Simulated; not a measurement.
## In₂O₃ at a changed volume — In-113 nuclear quadrupole resonance

Cell: a structure deposited in the COD, relaxed with PBE at fixed cell and then changed (volume scaled by 0.96, ions relaxed).

```cif
data_In2O3
_symmetry_space_group_name_H-M 'R-3c:H'
_symmetry_Int_Tables_number 167
_cell_length_a 5.4128
_cell_length_b 5.4128
_cell_length_c 14.3139
_cell_angle_alpha 90.000
_cell_angle_beta 90.000
_cell_angle_gamma 120.000
loop_
_atom_site_label
_atom_site_type_symbol
_atom_site_symmetry_multiplicity
_atom_site_Wyckoff_symbol
_atom_site_fract_x
_atom_site_fract_y
_atom_site_fract_z
In In 12 c 0.0000 0.0000 0.8584
O O 18 e 0.9618 0.3333 0.0833
```

One atom of each set is listed; the run and its k-mesh use a cell of 10 atoms with edges of 5.70, 5.70, 5.70 Å.

Method: Kohn–Sham DFT, PBE, plane waves and PAW, scalar-relativistic, 420 eV cutoff, Γ-centred 7×7×7 k-points, Fermi–Dirac smearing 0.02 eV.

In-113: I = 9/2, Q = 761.0 mb (year-2017 value). Static lattice, zero field.

(1) At which frequencies do the In-113 NQR lines lie?

(2) And for 115In (I = 9/2, Q = 772.0 mb) on In?

Results:

(1) For I = 9/2 and η = 0 the lines are |C_Q|/24 times 1, 2, 3 and 4; η shifts the lowest up most.

```json
{"site": "In", "atoms": "4", "V_zz (10²¹ V/m²)": "5.26", "C_Q (MHz)": "96.9", "η": "0.00", "line frequencies (MHz)": "4.04, 8.07, 12.1, 16.1"}
```

(2) C_Q scales with Q to 98.3 MHz, with lines at 4.09, 8.19, 12.3, 16.4 MHz.

An axis of threefold or higher order runs through In, so V_zz lies along it and η is zero.

Without spin–orbit coupling (the program notes it for In) the gradients can shift by some per cent, and by up to a factor of two, as the program warns. At this changed cell the PBE pressure is 17 GPa.

The run behind this (10 atoms in its input) took 11 s (wall time) on 4 threads of Arm Neoverse V2, with a peak memory of 0.63 GiB. Command: `dft run input.yaml --threads 4 --pin off --max-ram 8192MiB --backend cpu --events-out ev --progress --plain --runs-dir out`. The host was shared, so the time is rough. The program was a development build.
